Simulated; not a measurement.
Method: DFT PBE, scalar-relativistic, plane waves, PAW. Several structures of CdAg were relaxed, and the powder pattern of one of them was computed from 10° to 70° in 2θ (λ = 1.5406 Å; lines under 1 % are left out).

Cu Kα1 powder pattern (kinematic, no thermal factors).
2θ (°) (relative intensity): 24.18 (100), 40.00 (78), 47.29 (48), 57.86 (13), 63.62 (19)

Question: Which structure gives it?
A.

```
Cd Ag
1.0
     4.86872    0.00000    0.00000
     0.00000    3.19695    0.00000
     0.00000    0.00000    4.99317
Cd Ag
2 2
Direct
  0.25000 0.00000 0.19773
  0.75000 0.00000 0.80227
  0.25000 0.50000 0.69130
  0.75000 0.50000 0.30870
```

B.

```
Cd Ag
1.0
     0.00000    3.18495    3.18495
     3.18495    0.00000    3.18495
     3.18495    3.18495    0.00000
Cd Ag
1 1
Direct
  0.00000 0.00000 0.00000
  0.75000 0.75000 0.75000
```

C.

```
Cd Ag
1.0
     3.49205    0.00000    0.00000
     0.00000    3.49205    0.00000
     0.00000    0.00000    6.45939
Cd Ag
2 2
Direct
  0.00000 0.50000 0.85813
  0.50000 0.00000 0.14187
  0.00000 0.50000 0.38170
  0.50000 0.00000 0.61830
```

Answer: B. Its strongest line, at 2θ = 24.18°, has d = λ/(2 sin θ) = 3.678 Å and is the (1 1 1) reflection of the conventional F-43m cell with a = 6.370 Å. The others have their strongest lines at 38.2° (A); 37.9° (C).

The cells needn't be stable.
